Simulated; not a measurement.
Is this MgCd3Te4 stable against decomposition?

Level of theory: DFT PBE, scalar-relativistic, plane waves, PAW. All cells share a 420 eV cutoff and Γ-centred k meshes spaced at most about 0.3 Å⁻¹ (2π included). No spin polarisation.

Energies over the elements count from the elements' standard structures at the same level, with no fitted energy shifts.

Temperature and zero-point effects are left out. Spin–orbit coupling, which can matter for Te, is left out. The reference form of Te is held partly by dispersion forces, which this level lacks.

The competitors are the elements and 15 reference phases of this chemical system (from databases or known types, among them CdTe, CdTe2, Mg15Cd, Mg2Cd, Mg3Cd, Mg5Cd, Mg5Te, Mg7Cd), relaxed at the same level; other known phases may be missing.

The candidate was reached from: Mg and Cd ordered on zinc blende sites.

```cif
data_structure
_symmetry_space_group_name_H-M 'P-4m2'
_symmetry_Int_Tables_number 115
_cell_length_a 4.6696
_cell_length_b 4.6696
_cell_length_c 13.1342
_cell_angle_alpha 90.000
_cell_angle_beta 90.000
_cell_angle_gamma 90.000
_cell_volume 286.39
loop_
_atom_site_label
_atom_site_type_symbol
_atom_site_symmetry_multiplicity
_atom_site_Wyckoff_symbol
_atom_site_fract_x
_atom_site_fract_y
_atom_site_fract_z
_atom_site_occupancy
Mg1 Mg 1 d 0.00000 0.00000 0.50000 1
Cd1 Cd 1 a 0.00000 0.00000 0.00000 1
Cd2 Cd 2 f 0.50000 0.50000 0.25249 1
Te1 Te 2 g 0.50000 0.00000 0.37928 1
Te2 Te 2 g 0.50000 0.00000 0.87378 1
```

The lowest competing mixture at this composition:

```
phase       space group             source  share of atoms  ΔE_f (eV/atom)
 CdTe   F-43m (No. 216)                COD          0.7500          -0.464
 MgTe  P6_3mc (No. 186)  Materials Project          0.2500          -0.883
```

Question: What are the hull's energy here, the candidate's formation energy and its margin?

Answer: The hull lies at -0.569 eV/atom, the weighted sum of the last column. The candidate has -0.566 eV/atom, which is level with it within the noise. The candidate matches no cell in the subsets of the Crystallography Open Database and the Materials Project at hand. Checks: phonons real on a 2×2×1 q mesh, imaginary between its points (to 13i cm⁻¹, which can come from the interpolation).
